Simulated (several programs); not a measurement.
# MgSe (zincblende) from semi-empirical methods to plane-wave DFT

MgSe in the zincblende structure, relaxed with r2SCAN in the unnamed code, was computed with several methods. The symmetry is F-43m (No. 216, cubic); conventional cell a = 5.947 Å, 26.29 Å³ an atom. Mg is surrounded by 4 Se at 2.58 Å; Se is surrounded by 4 Mg at 2.58 Å. Values at 0 K without nuclear motion; spin polarisation is off, and the phase may be a hypothetical one.

```xyz
2
Lattice="0.0000 2.9735 2.9735 2.9735 0.0000 2.9735 2.9735 2.9735 0.0000" Properties=species:S:1:pos:R:3 pbc="T T T"
Mg    0.0000    0.0000    0.0000
Se    1.4868    1.4868    1.4868
```

Gaps and times are for a single point on this cell; volume and bulk modulus come from each method's own relaxation or energy curve at fixed shape. Times are rough, from shared hosts (Arm Neoverse V1; Intel Xeon Platinum 8375C CPU @ 2.90GHz; NVIDIA H100 80GB HBM3), and each method has its own mesh and cell size. A dagger marks a closed or tiny gap in a crystal that DFT finds insulating: a failure of the method or a wrong SCF state. PM6 (MOPAC), PM7 (MOPAC), GFN1-xTB (tblite), GFN2-xTB (tblite) treat a cluster of cells at its zone centre, which samples few k points: where these miss a band edge, the gap comes out too large for that reason alone. Gaps from k meshes are read at a limited set of points (mesh, symmetry points, PBE's band edges), so each method's own least gap may be somewhat smaller. xTB and the PM methods were fitted mostly to molecules, and can miss a solid's gap by electronvolts. Minimal bases can be far off for gaps. Times of the plane-wave ladder aren't listed, since it ran on unlike processors and cards. GLLB-SC's gap includes the derivative discontinuity. G0W0 is at finite bands, cutoff and mesh. d marks a direct gap, i an indirect one (no mark: not told apart), a dash a value that wasn't computed or didn't pass its checks.

```csv
method,kind,gap (eV),own volume (Å³/atom),bulk modulus (GPa),atoms computed,processor time
PBEsol,semilocal,–,26.16,–,2,–
light PBE (260 eV and a coarse mesh),light plane-wave,2.63 d,–,–,2,0.92 s
PM7 (MOPAC),semi-empirical,0.00†,–,–,cluster,–
LDA,semilocal,2.38 d,25.30,–,2,–
GFN1-xTB (tblite),tight binding,0.00†,25.17,43,cluster,–
PBE,semilocal,2.65 d,26.93,45,2,–
PBE/single zeta (GPAW),small basis,2.44 d,–,–,2,–
GFN2-xTB (tblite),tight binding,2.51,26.42,33,cluster,–
GLLB-SC (GPAW),model potential,5.00,–,–,2,–
r2SCAN,semilocal,3.33 d,26.29,50,2,–
PBE/SZV (CP2K),small basis,1.66 d,27.74,37,2,–
PM6 (MOPAC),semi-empirical,2.41,–,–,cluster,–
PBE/DZVP (CP2K),small basis,2.50 d,27.68,43,2,–
PBE+SOC,semilocal,2.52 d,–,–,2,–
G0W0@r2SCAN (180 eV screening cutoff),many-body,4.48,–,–,2,–
G0W0@HSE06 (180 eV screening cutoff),many-body,4.64,–,–,2,–
G0W0@PBE0 (180 eV screening cutoff),many-body,4.85,–,–,2,–
G0W0@LDA (140 eV screening cutoff),many-body,3.94,–,–,2,–
G0W0@PBE (260 eV screening cutoff),many-body,4.17,–,–,2,–
HSE06,hybrid,3.62 d,26.43,–,2,–
PBE0,hybrid,4.27 d,–,–,2,–
DDH-PBE0,hybrid,4.03 d,–,–,2,–
Hartree-Fock,exact exchange,9.80 d,–,–,2,–
HSE06+SOC,hybrid,3.49 d,–,–,2,–
r2SCANh,hybrid,3.86 d,–,–,2,–
```

Against HSE06 (3.62 eV) and with closed or daggered gaps left aside, the nearest gap at the points sampled is that of HSE06+SOC (-0.13 eV) and the farthest that of Hartree-Fock (+6.18 eV). HSE06 is only a yardstick of convenience, and nearness to it can be luck.

Volumes against r2SCAN's: PBEsol -0.5 %, LDA -3.8 %, GFN1-xTB (tblite) -4.3 %, PBE +2.4 %, GFN2-xTB (tblite) +0.5 %, PBE/SZV (CP2K) +5.5 %, PBE/DZVP (CP2K) +5.3 %, HSE06 +0.5 %.

Only the rows marked +SOC include spin-orbit coupling.
